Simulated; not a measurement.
# Relaxing beryllium (dhcp)

These are results of DFT, revPBE, plane waves (420 eV) with PAW, scalar-relativistic, not measurements. (PAW data from PBE, frozen cores regenerated.)

k-point mesh 16×16×5, Fermi-Dirac smearing 0.1 eV, no spin polarisation. Cell and atoms relax.

Starting structure:

```cif
data_structure
_symmetry_space_group_name_H-M 'P 1'
_symmetry_Int_Tables_number 1
_cell_length_a 2.2554
_cell_length_b 2.2554
_cell_length_c 7.3662
_cell_angle_alpha 90.000
_cell_angle_beta 90.000
_cell_angle_gamma 120.000
_cell_volume 32.45
loop_
_atom_site_label
_atom_site_type_symbol
_atom_site_fract_x
_atom_site_fract_y
_atom_site_fract_z
_atom_site_occupancy
Be1 Be 0.00000 0.00000 0.00000 1
Be2 Be 0.00000 0.00000 0.50000 1
Be3 Be 0.33333 0.66667 0.25000 1
Be4 Be 0.66667 0.33333 0.75000 1
```

Task: What cell does the relaxation end in?

Result: P6_3/mmc with a = 2.272 Å, c = 7.227 Å (c/a = 3.181); 8.08 Å³ per atom against 8.11 at the start (-0.4 %).

Task: How much energy does the relaxation gain?

Result: 4.4 meV per atom.

Path of the relaxation (the plane waves are chosen anew near the end, which can shift the energy a little):

```json
{"step": "0", "E − E(final) (meV/atom)": "4.38", "V (Å³/atom)": "8.113", "P (GPa)": "-0.66", "max force (eV/Å)": "0.000"}
{"step": "1", "E − E(final) (meV/atom)": "0.01", "V (Å³/atom)": "8.084", "P (GPa)": "-0.09", "max force (eV/Å)": "0.000"}
{"step": "2", "E − E(final) (meV/atom)": "0.00", "V (Å³/atom)": "8.080", "P (GPa)": "-0.05", "max force (eV/Å)": "0.000"}
{"step": "3", "E − E(final) (meV/atom)": "-0.01", "V (Å³/atom)": "8.076", "P (GPa)": "0.00", "max force (eV/Å)": "0.000"}
{"step": "4", "E − E(final) (meV/atom)": "0.00", "V (Å³/atom)": "8.076", "P (GPa)": "0.00", "max force (eV/Å)": "0.000"}
```

Timing: the revPBE relaxation behind this (4 atoms in its input) needed 3.7 s of wall time on 2 threads of Arm Neoverse V1. The host was shared with other jobs. The program was a development build.
